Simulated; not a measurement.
**CdTe: a single-point run**

Wanted: a converged single-point run for CdTe, and a check of what comes out. The structure is shown as the input types it. The cell is built on a prototype (rocksalt) and needn't be the phase found in nature.

Method: density functional or hybrid calculation with the settings of its input, plane waves (as first typed).

4 further runs of the same task are left out: 1 for a known fault of the program, 3 that didn't finish.

**1. The starting structure**

Symmetry: Fm-3m, No. 225, cubic system. Conventional cell: a = 6.089 Å, b = 6.089 Å, c = 6.089 Å, α = 90.00°, β = 90.00°, γ = 90.00°. Cd (site symmetry m-3m) is surrounded by 6 Te at 3.04 Å. Around Te (site symmetry m-3m) lie 6 Cd at 3.04 Å.

Coordinates:

```xyz
2
Lattice="0.0000 3.0444 3.0444 3.0444 0.0000 3.0444 3.0444 3.0444 0.0000" Properties=species:S:1:pos:R:3 pbc="T T T"
Cd    0.0000    0.0000    0.0000
Te    3.0444    3.0444    3.0444
```

**2. Input and run**

input.yaml reads:

```yaml
crystal:
  lattice:
    - [0.0, 3.0443556759, 3.0443556759]
    - [3.0443556759, 0.0, 3.0443556759]
    - [3.0443556759, 3.0443556759, 0.0]
  atoms:
    - { symbol: Cd, position: [0.0, 0.0, 0.0] }
    - { symbol: Te, position: [0.5, 0.5, 0.5] }
kpoints:
  mp_grid: { grid: [6, 6, 6] }
hamiltonian:
  xc: pw91
scf:
  occupations: { method: fermi_dirac, width: 0.02 }
  n_extra_bands: 4
output:
  forces: true
  stress: true
  eigenvalues: true
```

Started as:

```bash
$ dft run input.yaml --threads 4 --pin off --max-ram 3686MiB --backend cpu --events-out ev --progress --plain --runs-dir out
```

Log:

```text
Error: YAML parse error: error: line 12 column 7: hamiltonian.xc: unknown variant `pw91`, expected one of `lda`, `lda-pw`, `pw92`, `pbe`, `pbesol`, `rpbe`, `revpbe`, `blyp`, `pbe0`, `revpbe0`, `b3lyp`, `b3lyp5`, `hse06`, `wpbeh`, `hiss`, `lc_wpbe`, `cam_b3lyp`, `hf`, `r2scan`, `r2scanh`, `r2scan0`, `r2scan50`
  --> <input>:12:7
   |
10 |   mp_grid: { grid: [6, 6, 6] }
11 | hamiltonian:
12 |   xc: pw91
   |       ^ hamiltonian.xc: unknown variant `pw91`, expected one of `lda`, `lda-pw`, `pw92`, `pbe`, `pbesol`, `rpbe`, `revpbe`, `blyp`, `pbe0`, `revpbe0`, `b3lyp`, `b3lyp5`, `hse06`, `wpbeh`, `hiss`, `lc_wpbe`, `cam_b3lyp`, `hf`, `r2scan`, `r2scanh`, `r2scan0`, `r2scan50`
13 | scf:
14 |   occupations: { method: fermi_dirac, width: 0.02 }
   |
```

Run time: 0.01 s. Hardware: 4 threads, shared host; peak memory 0.05 GiB.

**3. What went wrong**

The program refused the input before any cycle. Its message: «line 12 column 7: hamiltonian.xc: unknown variant `pw91`, expected one of `lda`, `lda-pw`, `pw92`, `pbe`, `pbesol`, `rpbe`, `revpbe`, `blyp`, ...»

Look at the input: hamiltonian.xc is pw91. The method's name matches nothing in the program's list.

Fix: set hamiltonian.xc to pbesol. Any name on the list would pass the check; a listed functional of a like name need not be the same functional.

**4. Again, with the input mended**

Level of this run: DFT, PBEsol, plane waves, PAW.

input.yaml: that of step 2 with these lines changed.

```diff
@@ -11,3 +11,3 @@
 hamiltonian:
-  xc: pw91
+  xc: pbesol
 scf:
```

Started as:

```bash
$ dft run input.yaml --threads 4 --pin off --max-ram 3686MiB --backend cpu --events-out ev --progress --plain --runs-dir out
```

Excerpt of the output:

```text
[...]
Basis set: ecut = 420 eV, 1067 PW (Γ), exchange–correlation on 60×60×60 points (8 copies of the dense FFT grid, shifted against one another)
[...]
k-points: 16 of 216
[...]
SCF iter   1: F=—  HF=-15086.056184 eV  |F-HF|=—  |Δ(HF+E_count)|=         —  Δρ=4.07e-3  dr2=9.88e-3  ethr=1.77e-3  ⟨swp⟩=6.1  Hψ=1644  notcnv=0
preconditioner: auto → LDOS  [insulator: Δε(μ)=0.089 eV  Ē_g=11.303 eV  σ=0.020 eV  W_gap=0.71  n_scr=14 (ndim 8)  ℏωp=21.0 eV  f_vac=0.026  D(μ)=1.38/eV (n_scr^D=14)  ε∞_Penn≈4.4  β→1.0]
SCF iter   2: F=—  HF=-15086.054910 eV  |F-HF|=—  |Δ(HF+E_count)|=   1.27e-3  Δρ=3.82e-3  dr2=5.14e-3  ethr=2.75e-5  ⟨swp⟩=2.9  Hψ=879  notcnv=0
[...]
SCF iter   5: F=—  HF=-15086.052850 eV  |F-HF|=—  |Δ(HF+E_count)|=   3.11e-5  Δρ=2.44e-5  dr2=1.41e-7  ethr=2.50e-8  ⟨swp⟩=2.0  Hψ=578  notcnv=0
SCF iter   6: F=-15086.052851 eV  HF=-15086.052851 eV  |F-HF|=7.87e-9  |Δ(HF+E_count)|=   3.04e-7  Δρ=4.38e-6  dr2=6.93e-9  ethr=2.78e-10  ⟨swp⟩=5.4  Hψ=1440  notcnv=0
[...]
SCF converged after 6 iterations
Free energy (F): -15086.052851 eV
[...]
E sigma→0 (E₀):  -15086.051856 eV
[...]
Fermi energy:    10.109602 eV
[...]
  P = ⅓ Tr σ = -2.1539 GPa (-21.539 kbar)
[...]
```

Wall time 0.52 s (4 threads of an x86-64 CPU, shared host); peak memory 0.37 GiB.

**5. Outcome**

```
                           quantity                         value
                          first try                       refused
                              cause  unknown functional or method
                         second try       converged, 6 SCF cycles
energy (zero set by the potentials)                -15086.0529 eV
                           pressure                     -2.15 GPa
                    gap on the mesh     none (metal on this mesh)
                      largest force                    0.000 eV/Å
```

What this shows: The mended input goes through in 6 SCF cycles.
